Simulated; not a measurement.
The calculation used DFT PBE, scalar-relativistic, plane waves, PAW. All cells share a 420 eV cutoff and Γ-centred k meshes spaced at most about 0.3 Å⁻¹ (2π included). No spin polarisation.

Each guess is relaxed in cell and atoms at zero pressure, on a coarse mesh first where it starts far from rest and then on a converged one. The steps can't lower the symmetry of the start, but it can rise. Energies are static (0 K, no zero-point motion).

Two unrelaxed guesses for Mg2CdO3:

A.

```
CELL_PARAMETERS angstrom
-1.71220 1.71220 7.26423
1.71220 -1.71220 7.26423
1.71220 1.71220 -7.26423
ATOMIC_POSITIONS crystal
Mg 0.66667 0.66667 0.00000
Mg 0.33333 0.33333 0.00000
Cd 0.00000 0.00000 0.00000
O 0.16667 0.16667 0.00000
O 0.83333 0.83333 0.00000
O 0.50000 0.50000 0.00000
```

B.

```
CELL_PARAMETERS angstrom
3.42439 0.00000 0.00000
-1.71220 2.96561 0.00000
0.00000 0.00000 8.38801
ATOMIC_POSITIONS crystal
Mg 0.66667 0.33333 0.83333
Mg 0.33333 0.66667 0.16667
Cd 0.00000 0.00000 0.50000
O 0.33333 0.66667 0.66667
O 0.66667 0.33333 0.33333
O 0.00000 0.00000 0.00000
```

Question: Where do they end, and which end is lower?

Answer: B ends lower, by 59 meV/atom. A: I4/mmm at 14.2 Å³/atom → I4/mmm at 11.2 Å³/atom; B: P-3m1 at 14.2 Å³/atom → P-3m1 at 10.9 Å³/atom. Counting O atoms around Cd and Mg (those within 1.25 times the shortest such distance or 1.15 times the sum of covalent radii), the end of A and the end of B both have Mg 6, Cd 6. End of A. Conventional cell: a = 3.176 Å, c = 13.358 Å. Mg is surrounded by 1 O at 2.07 Å and 5 O at 2.25–2.27 Å; Cd has 6 O at 2.25–2.34 Å; O on a site of symmetry 4/mmm is surrounded by 4 Cd at 2.25 Å and 2 Mg at 2.27 Å; 1 more site not described. End of B. Conventional cell: a = 3.118 Å, c = 7.786 Å. Mg is surrounded by 6 O at 2.14–2.17 Å; Cd is surrounded by 6 O at 2.35 Å; O on a site of symmetry 3m is surrounded by 3 Mg at 2.14 Å and 3 Cd at 2.35 Å; 1 more site not described.

Cells without such a test can be saddle points. Shaken at random and relaxed again, the end of B came back.
